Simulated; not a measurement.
BaF2 as a 2H monolayer at its r2SCAN geometry, run at 2 levels of theory. The calculation is spin-unpolarised, and the structure need not be a phase that has been made.

The PBE0 input:
```yaml
crystal:
  lattice:
    - [3.942954757, 0.0, 0.0]
    - [-1.9714773785, 3.4146989855, 0.0]
    - [0.0, 0.0, 30.2798258392]
  atoms:
    - { symbol: Ba, position: [0.3333333333, 0.6666666667, 0.2972276012] }
    - { symbol: F, position: [0.6666666667, 0.3333333333, 0.3392795052] }
    - { symbol: F, position: [0.6666666667, 0.3333333333, 0.2551756973] }
  periodic: [true, true, false]
kpoints:
  mp_grid: { grid: [6, 6, 1] }
  band_path:
    path:
      - [0.0, 0.0, 0.0]
      - [0.5, 0.0, 0.0]
      - [0.3333333333, 0.3333333333, 0.0]
      - [0.1875, 0.1875, 0.0]
    npoints: 1
hamiltonian:
  xc: pbe0
scf:
  occupations: { method: fixed }
  n_extra_bands: 4
output:
  forces: true
  stress: true
  eigenvalues: true
```

Main results, then, where recorded, the levels near the gap in eV from the Fermi energy (columns number the bands from 0), one row a point of the path (Γ, M, K, K–Γ (0.44)):
```
Crystal: 3 atoms, lattice volume = 407.688 Å³
Symmetry: 12 space group operations
Space group: P-6m2 (ITA 187)
```
```
Basis set: ecut = 420 eV, 8081 PW (Γ)
Bands: 16, of which v1, the nominal top of the filled ones, is band 12 counted from 1 (11 counted from 0)
k-points: 7 of 36 (time reversal used)
Exchange kernel: α = 0.2500, full range, Wigner–Seitz truncation, v(0) = 20416.2538 eV·Å³, q-mesh 6×6×1
hybrid outer 1: dexx = +1.145e-2 eV, tail = 1.93e-5 eV
hybrid outer 2: dexx = +5.966e-7 eV, tail = 7.89e-9 eV, Δε = 2.47e-3 eV, ΔF = 2.78e-3 eV/Å
Free energy (F): -7574.963161 eV
Fermi energy:    -10.271470 eV
--- Forces (eV/Å), atoms counted from 1 ---
  atom   1  Ba      0.00000      0.00000      0.00000
  atom   2  F       0.00000      0.00000    -0.03660
  atom   3  F       0.00000      0.00000      0.03660
--- 2D stress c σ (N/m, compression-positive) ---
        0.044925       0.000000       0.000000
        0.000000       0.044925       0.000000
        0.000000       0.000000       0.000000
  P = ½ c Tr σ = 0.0449 N/m
```
```tsv
band_9	band_10	band_11	band_12	band_13	band_14
-0.983	-0.983	-0.037	8.447	9.801	10.012
-0.639	-0.489	-0.016	9.141	10.584	11.087
-0.333	-0.330	-0.032	9.308	11.021	11.450
-0.648	-0.575	0.001	9.259	10.480	10.544
```

With PBE0 the valence top lies at K–Γ (0.44 of the way from K) and the conduction bottom at Γ, 8.45 eV higher; the smallest vertical gap, at Γ, is 8.48 eV.

r2SCAN0. Against the first input these blocks differ (the band path and keys that only write files left aside):
```yaml
hamiltonian:
  xc: r2scan0
```

```
Basis set: ecut = 500 eV, 10305 PW (Γ)
Bands: 16, of which v1, the nominal top of the filled ones, is band 12 counted from 1 (11 counted from 0)
k-points: 7 of 36 (time reversal used)
Exchange kernel: α = 0.2500, full range, Wigner–Seitz truncation, v(0) = 20416.2538 eV·Å³, q-mesh 6×6×1
hybrid outer 1: dexx = +5.897e-3 eV, tail = 1.04e-5 eV
hybrid outer 2: dexx = +1.706e-7 eV, tail = 7.28e-9 eV, Δε = 4.89e-4 eV, ΔF = 3.57e-3 eV/Å
Free energy (F): -7588.795923 eV
Fermi energy:    -10.613097 eV
--- Forces (eV/Å), atoms counted from 1 ---
  atom   1  Ba      0.00000      0.00000      0.00000
  atom   2  F       0.00000      0.00000    -0.10043
  atom   3  F       0.00000      0.00000      0.10043
--- 2D stress c σ (N/m, compression-positive) ---
       -0.216497       0.000000       0.000000
        0.000000      -0.216497       0.000000
        0.000000       0.000000       0.000000
  P = ½ c Tr σ = -0.2165 N/m
```
```tsv
band_9	band_10	band_11	band_12	band_13	band_14
-0.975	-0.975	-0.035	8.864	10.309	10.562
-0.624	-0.475	-0.017	9.497	11.054	11.628
-0.319	-0.316	-0.033	9.656	11.553	11.895
-0.637	-0.561	0.000	9.609	11.055	11.061
```

The r2SCAN0 gap is indirect, 8.86 eV (K–Γ (0.44 of the way from K) to Γ), below the direct gap of 8.90 eV at Γ. The mean stress, -0.2 N/m, is small, and the program warns that its thresholds are loose for a hybrid's stress.

Totals of different functionals can't be compared.

The runs are scalar-relativistic, without spin-orbit coupling.

The meshes of the hybrids are coarse, so their gaps aren't converged to the digits shown.

Wall time of the runs with 3 atoms in the input: PBE band structure, 8.4 s on 2 threads; r2SCAN relaxation, 19 s on one NVIDIA H100 GPU, with 2 threads; PBE0 single point, 28 s on one NVIDIA H100 GPU, with 2 threads; PBE relaxation, 28 s on one NVIDIA H100 GPU, with 2 threads; r2SCAN0 single point, 39 s on one NVIDIA H100 GPU, with 2 threads. They ran on 2 threads of AMD EPYC 7R13 (Zen 3), plus one NVIDIA H100 GPU for 4 of the runs. The times give a sense of scale, and aren't a controlled comparison. The hosts were shared, and the program was a development build.
